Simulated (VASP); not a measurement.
# ZnO (Fm-3m) in VASP: single point with PBEsol

Aim: the single point of ZnO with PBEsol.

Program: VASP 6.6.1. These are calculated values, not measurements. Logs are shortened: lines on timing, memory, paths and dates and some standing lists are left out, and cuts for length are marked.

### 1 The cell of the first run

Symmetry: Fm-3m, No. 225, cubic system. The conventional cell has a = 4.265 Å, b = 4.265 Å, c = 4.265 Å, α = 90.00°, β = 90.00°, γ = 90.00°. Within 2.8 Å of O (site symmetry m-3m) lie 6 Zn at 2.13 Å. Within 2.8 Å of Zn (site symmetry m-3m) lie 6 O at 2.13 Å.

### 2 Single point, PBEsol

INCAR

```
SYSTEM = ZnO
ALGO = Normal
EDIFF = 1E-7
ENCUT = 520
GGA = PS
ISIF = 2
ISMEAR = -1
ISYM = 0
LASPH = .TRUE.
LCHARG = .TRUE.
LELF = .TRUE.
LREAL = Auto
LVHAR = .TRUE.
LWAVE = .FALSE.
NBANDS = 326
NELM = 80
PREC = Accurate
SIGMA = 0.05
```

KPOINTS

```
Automatic mesh
0
Gamma
  1 1 1
  0.25 0.25 0.25
```

POSCAR

```
ZnO
1.0
    8.5302410000      0.0000000000      0.0000000000
    0.0000000000      8.5302410000      0.0000000000
    0.0000000000      0.0000000000      8.5302410000
O Zn
32 32
Direct
    0.2500000000      0.0000000000      0.0000000000
    0.2500000000      0.0000000000      0.5000000000
    0.2500000000      0.5000000000      0.0000000000
    0.2500000000      0.5000000000      0.5000000000
    0.7500000000      0.0000000000      0.0000000000
    0.7500000000      0.0000000000      0.5000000000
    0.7500000000      0.5000000000      0.0000000000
    0.7500000000      0.5000000000      0.5000000000
    0.0000000000      0.2500000000      0.0000000000
    0.0000000000      0.2500000000      0.5000000000
    0.0000000000      0.7500000000      0.0000000000
    0.0000000000      0.7500000000      0.5000000000
    0.5000000000      0.2500000000      0.0000000000
    0.5000000000      0.2500000000      0.5000000000
    0.5000000000      0.7500000000      0.0000000000
    0.5000000000      0.7500000000      0.5000000000
    0.0000000000      0.0000000000      0.2500000000
    0.0000000000      0.0000000000      0.7500000000
    0.0000000000      0.5000000000      0.2500000000
    0.0000000000      0.5000000000      0.7500000000
    0.5000000000      0.0000000000      0.2500000000
    0.5000000000      0.0000000000      0.7500000000
    0.5000000000      0.5000000000      0.2500000000
    0.5000000000      0.5000000000      0.7500000000
    0.2500000000      0.2500000000      0.2500000000
    0.2500000000      0.2500000000      0.7500000000
    0.2500000000      0.7500000000      0.2500000000
    0.2500000000      0.7500000000      0.7500000000
    0.7500000000      0.2500000000      0.2500000000
    0.7500000000      0.2500000000      0.7500000000
    0.7500000000      0.7500000000      0.2500000000
    0.7500000000      0.7500000000      0.7500000000
    0.0000000000      0.0000000000      0.0000000000
    0.0000000000      0.0000000000      0.5000000000
    0.0000000000      0.5000000000      0.0000000000
    0.0000000000      0.5000000000      0.5000000000
    0.5000000000      0.0000000000      0.0000000000
    0.5000000000      0.0000000000      0.5000000000
    0.5000000000      0.5000000000      0.0000000000
    0.5000000000      0.5000000000      0.5000000000
    0.2500000000      0.2500000000      0.0000000000
    0.2500000000      0.2500000000      0.5000000000
    0.2500000000      0.7500000000      0.0000000000
    0.2500000000      0.7500000000      0.5000000000
    0.7500000000      0.2500000000      0.0000000000
    0.7500000000      0.2500000000      0.5000000000
    0.7500000000      0.7500000000      0.0000000000
    0.7500000000      0.7500000000      0.5000000000
    0.2500000000      0.0000000000      0.2500000000
    0.2500000000      0.0000000000      0.7500000000
    0.2500000000      0.5000000000      0.2500000000
    0.2500000000      0.5000000000      0.7500000000
    0.7500000000      0.0000000000      0.2500000000
    0.7500000000      0.0000000000      0.7500000000
    0.7500000000      0.5000000000      0.2500000000
    0.7500000000      0.5000000000      0.7500000000
    0.0000000000      0.2500000000      0.2500000000
    0.0000000000      0.2500000000      0.7500000000
    0.0000000000      0.7500000000      0.2500000000
    0.0000000000      0.7500000000      0.7500000000
    0.5000000000      0.2500000000      0.2500000000
    0.5000000000      0.2500000000      0.7500000000
    0.5000000000      0.7500000000      0.2500000000
    0.5000000000      0.7500000000      0.7500000000
```

Potentials or basis: VASP PAW PBE potentials, release 64 (O, Zn).

Launch:

```console
$ cat potpaw_PBE.64/O/POTCAR potpaw_PBE.64/Zn/POTCAR > POTCAR
$ mpirun -np 1 vasp_std > vasp.out
```

OUTCAR:

```text
SYSTEM = ZnO
   EDIFF = 1E-7
   ENCUT = 520
   GGA = PS
   ISIF = 2
   ISMEAR = -1
   ISYM = 0
   LASPH = .TRUE.
   LREAL = Auto
   NELM = 80
   PREC = Accurate

 ion  position               nearest neighbor table
   1  0.250  0.000  0.000-  33 2.13  37 2.13  41 2.13  43 2.13  49 2.13  50 2.13
   2  0.250  0.000  0.500-  34 2.13  38 2.13  42 2.13  44 2.13  49 2.13  50 2.13
   3  0.250  0.500  0.000-  35 2.13  39 2.13  41 2.13  43 2.13  51 2.13  52 2.13
   4  0.250  0.500  0.500-  36 2.13  40 2.13  42 2.13  44 2.13  51 2.13  52 2.13
   5  0.750  0.000  0.000-  33 2.13  37 2.13  45 2.13  47 2.13  53 2.13  54 2.13
   6  0.750  0.000  0.500-  34 2.13  38 2.13  46 2.13  48 2.13  53 2.13  54 2.13
[... 76 lines left out ...]
  58  0.000  0.250  0.750-   9 2.13  10 2.13  18 2.13  20 2.13  26 2.13  30 2.13  33 3.02  34 3.02
                            35 3.02  36 3.02  41 3.02  42 3.02  45 3.02  46 3.02  50 3.02  52 3.02
  59  0.000  0.750  0.250-  11 2.13  12 2.13  17 2.13  19 2.13  27 2.13  31 2.13  33 3.02  34 3.02
                            35 3.02  36 3.02  43 3.02  44 3.02  47 3.02  48 3.02  49 3.02  51 3.02
  60  0.000  0.750  0.750-  11 2.13  12 2.13  18 2.13  20 2.13  28 2.13  32 2.13  33 3.02  34 3.02
                            35 3.02  36 3.02  43 3.02  44 3.02  47 3.02  48 3.02  50 3.02  52 3.02
  61  0.500  0.250  0.250-  13 2.13  14 2.13  21 2.13  23 2.13  25 2.13  29 2.13  37 3.02  38 3.02
                            39 3.02  40 3.02  41 3.02  42 3.02  45 3.02  46 3.02  49 3.02  51 3.02
  62  0.500  0.250  0.750-  13 2.13  14 2.13  22 2.13  24 2.13  26 2.13  30 2.13  37 3.02  38 3.02
                            39 3.02  40 3.02  41 3.02  42 3.02  45 3.02  46 3.02  50 3.02  52 3.02
  63  0.500  0.750  0.250-  15 2.13  16 2.13  21 2.13  23 2.13  27 2.13  31 2.13  37 3.02  38 3.02
                            39 3.02  40 3.02  43 3.02  44 3.02  47 3.02  48 3.02  49 3.02  51 3.02
  64  0.500  0.750  0.750-  15 2.13  16 2.13  22 2.13  24 2.13  28 2.13  32 2.13  37 3.02  38 3.02
                            39 3.02  40 3.02  43 3.02  44 3.02  47 3.02  48 3.02  50 3.02  52 3.02

IMPORTANT INFORMATION: All symmetrisations will be switched off!
NOSYMM: (Re-)initialisation of all symmetry stuff for point group C_1.

----------------------------------------------------------------------------------------

                                     Primitive cell

  volume of cell :     620.7031

  direct lattice vectors                    reciprocal lattice vectors
     8.530241000  0.000000000  0.000000000     0.117229982  0.000000000  0.000000000
     0.000000000  8.530241000  0.000000000     0.000000000  0.117229982  0.000000000
     0.000000000  0.000000000  8.530241000     0.000000000  0.000000000  0.117229982

  length of vectors
     8.530241000  8.530241000  8.530241000     0.117229982  0.117229982  0.117229982

  position of ions in fractional coordinates (direct lattice)
     0.250000000  0.000000000  0.000000000
     0.250000000  0.000000000  0.500000000
     0.250000000  0.500000000  0.000000000
     0.250000000  0.500000000  0.500000000
     0.750000000  0.000000000  0.000000000
     0.750000000  0.000000000  0.500000000
[... 56 lines left out ...]
     0.500000000  0.750000000  0.250000000
     0.500000000  0.750000000  0.750000000

  ion indices of the primitive-cell ions
   primitive index   ion index
                 1           1
                 2           2
                 3           3
                 4           4
                 5           5
                 6           6
[... 56 lines left out ...]
                63          63
                64          64

----------------------------------------------------------------------------------------

 KPOINTS: Automatic mesh

Automatic generation of k-mesh.
 Grid dimensions read from file:
 generate k-points for:    1    1    1

 Generating k-lattice:

  Cartesian coordinates                     Fractional coordinates (reciprocal lattice)
     0.117229982  0.000000000  0.000000000     1.000000000  0.000000000  0.000000000
     0.000000000  0.117229982  0.000000000     0.000000000  1.000000000  0.000000000
     0.000000000  0.000000000  0.117229982     0.000000000  0.000000000  1.000000000

  Length of vectors
     0.117229982  0.117229982  0.117229982

  Shift w.r.t. Gamma in fractional coordinates (k-lattice)
     0.250000000  0.250000000  0.250000000

 Subroutine IBZKPT returns following result:
 ===========================================

 Found      4 irreducible k-points:

 Following reciprocal coordinates:
            Coordinates               Weight
  0.250000  0.250000  0.250000      2.000000
 -0.250000  0.250000  0.250000      2.000000
 -0.250000 -0.250000  0.250000      2.000000
  0.250000 -0.250000  0.250000      2.000000
   k-points           NKPTS =      4   k-points in BZ     NKDIM =      4   number of bands    NBANDS=    326
   number of dos      NEDOS =    301   number of ions     NIONS =     64
   total plane-waves  NPLWV = 262144
   dimension x,y,z NGX =    64 NGY =   64 NGZ =   64
   dimension x,y,z NGXF=   128 NGYF=  128 NGZF=  128
   ions per type =              32  32
   NGX,Y,Z   is equivalent  to a cutoff of  12.47, 12.47, 12.47 a.u.
   NGXF,Y,Z  is equivalent  to a cutoff of  24.95, 24.95, 24.95 a.u.
 SYSTEM =  ZnO
   PREC   = accura    normal or accurate (medium, high low for compatibility)
   ISTART =      0    job   : 0-new  1-cont  2-samecut
   ICHARG =      2    charge: 1-file 2-atom 10-const
   ISPIN  =      1    spin polarized calculation?
   LNONCOLLINEAR =      F non collinear calculations
   LSORBIT =      F    spin-orbit coupling
   LASPH  =      T    aspherical Exc in radial PAW
   ENCUT  =  520.0 eV  38.22 Ry    6.18 a.u.  15.86 15.86 15.86*2*pi/ulx,y,z
   NELM   =     80;   NELMIN=  2; NELMDL= -5     # of ELM steps
   EDIFF  = 0.1E-06   stopping-criterion for ELM
   LREAL  =      T    real-space projection
   EDIFFG = 0.1E-05   stopping-criterion for IOM
   NSW    =      0    number of steps for IOM
   IBRION =     -1    ionic relax: 0-MD 1-quasi-New 2-CG
   NFREE  =      0    steps in history (QN), initial steepest desc. (CG)
   ISIF   =      2    stress and relaxation
   ISYM   =      0    0-nonsym 1-usesym 2-fastsym
   POTIM  = 0.5000    time-step for ionic-motion
   TEBEG  =    0.0;   TEEND  =   0.0 temperature during run
   PSTRESS=    0.0 pullay stress
   NELECT =     576.0000    total number of electrons
   NUPDOWN=      -1.0000    fix difference up-down
   EMIN   =  10.00;   EMAX   =-10.00  energy-range for DOS
   EFERMI =   0.00;   METHOD = LEGACY
   ISMEAR =    -1;   SIGMA  =   0.05  broadening in eV -4-tet -1-fermi 0-gaus
   EFERMI_NEDOS =   21; number of points for ismear=-14 and -15
   IALGO  =     38    algorithm
   IMIX   =      4    mixing-type and parameters
     AMIX     =   0.40;   BMIX     =  1.00
     AMIX_MAG =   1.60;   BMIX_MAG =  1.00
  volume/ion in A,a.u.               =       9.70        65.45
  Fermi-wavevector in a.u.,A,eV,Ry     =   1.596814  3.017541 34.692343  2.549815
  Thomas-Fermi vector in A             =   2.694518
   LORBIT       =      0    0 simple, 1 ext, 2 COOP (PROOUT), +10 PAW based schemes
   GGA     = PS    functional components
   LHFCALC =     F    Hartree Fock is set to
   AEXX    =    0.0000 exact exchange contribution
   IVDW    =     0    specifies the selected vdW correction
   LEPSILON=     F    determine dielectric tensor
   LRPA    =     F    only Hartree local field effects (RPA)
 non-spin polarized calculation
  energy-cutoff  :      520.00
  volume of cell :      620.70
 maximum number of plane-waves:     16725
   NGX = 31   NGY = 31   NGZ = 31

 number of electron     576.0001082 magnetization

 Free energy of the ion-electron system (eV)
  ---------------------------------------------------
  ext. energy  EPLUGINS =         0.00000000
  ---------------------------------------------------
  free energy    TOTEN  =      -303.56312416 eV

  energy without entropy =     -303.56312416  energy(sigma->0) =     -303.56312416

 E-fermi :   3.7445     XC(G=0): -12.6028

 val. band max:        2.5615764298   @ k =  -0.2500   0.2500   0.2500
 cond. band min:       4.8584643822   @ k =   0.2500  -0.2500   0.2500
 fundamental gap:      2.2968879524
 Fermi energy:         3.7444973266

 k-point     1 :       0.2500    0.2500    0.2500
  band No.  band energies     occupation
      1     -15.7831      2.00000
      2     -15.3698      2.00000
      3     -15.3698      2.00000
      4     -15.3698      2.00000
      5     -15.0294      2.00000
      6     -15.0294      2.00000
[... 292 lines left out ...]
    299       7.7573      0.00000
    300       8.2446      0.00000

 k-point     2 :      -0.2500    0.2500    0.2500
  band No.  band energies     occupation
      1     -15.7831      2.00000
      2     -15.3698      2.00000
      3     -15.3698      2.00000
      4     -15.3698      2.00000
      5     -15.0294      2.00000
      6     -15.0294      2.00000
[... 292 lines left out ...]
    299       7.7573      0.00000
    300       8.2446      0.00000

 k-point     3 :      -0.2500   -0.2500    0.2500
  band No.  band energies     occupation
      1     -15.7831      2.00000
      2     -15.3698      2.00000
      3     -15.3698      2.00000
      4     -15.3698      2.00000
      5     -15.0294      2.00000
      6     -15.0294      2.00000
[... 292 lines left out ...]
    299       7.7573      0.00000
    300       8.2446      0.00000

 k-point     4 :       0.2500   -0.2500    0.2500
  band No.  band energies     occupation
      1     -15.7831      2.00000
      2     -15.3698      2.00000
      3     -15.3698      2.00000
      4     -15.3698      2.00000
      5     -15.0294      2.00000
      6     -15.0294      2.00000
[... 292 lines left out ...]
    299       7.7573      0.00000
    300       8.2446      0.00000
 [bands above 300 left out]

------------------------ aborting loop because EDIFF is reached ----------------------------------------

  FORCE on cell =-STRESS in cart. coord.  units (eV):
  Direction    XX          YY          ZZ          XY          YZ          ZX
  --------------------------------------------------------------------------------------
  -------------------------------------------------------------------------------------
  Total        4.8171263      4.8171398      4.8171386      0.0000007      0.0000051      0.0000010
  in kB       12.4341102     12.4341450     12.4341419      0.0000018      0.0000133      0.0000026
  external PRESSURE =      12.4341323 kB  Pullay stress =       0.0000000 kB

 VOLUME and BASIS-vectors are now :
 -----------------------------------------------------------------------------
  energy-cutoff  :      520.00
  volume of cell :      620.70
      direct lattice vectors                 reciprocal lattice vectors
     8.530241000  0.000000000  0.000000000     0.117229982  0.000000000  0.000000000
     0.000000000  8.530241000  0.000000000     0.000000000  0.117229982  0.000000000
     0.000000000  0.000000000  8.530241000     0.000000000  0.000000000  0.117229982

 POSITION                                       TOTAL-FORCE (eV/Angst)
 -----------------------------------------------------------------------------------
      2.13256      0.00000      0.00000        -0.000015      0.000001      0.000004
      2.13256      0.00000      4.26512         0.000012      0.000001     -0.000003
      2.13256      4.26512      0.00000         0.000016     -0.000003      0.000003
      2.13256      4.26512      4.26512        -0.000014     -0.000000     -0.000001
      6.39768      0.00000      0.00000         0.000015     -0.000003     -0.000002
      6.39768      0.00000      4.26512        -0.000010      0.000001      0.000001
[... 56 lines left out ...]
      4.26512      6.39768      2.13256        -0.000000      0.000002      0.000003
      4.26512      6.39768      6.39768        -0.000002     -0.000000     -0.000003
 -----------------------------------------------------------------------------------
    total drift:                               -0.000001      0.000006      0.000003

  FREE ENERGIE OF THE ION-ELECTRON SYSTEM (eV)
  ---------------------------------------------------
  free  energy   TOTEN  =      -303.5631241563 eV

  energy  without entropy=     -303.5631241553  energy(sigma->0) =     -303.56312416
```

It took 1.6 h on 1 thread of AMD EPYC, shared host; peak memory 0.88 GiB.

Results:

- Free energy: -303.5631 eV
- Pressure: 1.2 GPa
- Band gap on the k mesh: 2.30 eV

Caveat: the k points lie up to 0.74 Å⁻¹ apart; the PAW data sets were made with another functional, which shifts forces and pressure a little; a shifted mesh leaves out Γ, where band edges can lie. A k mesh can miss the band edges.
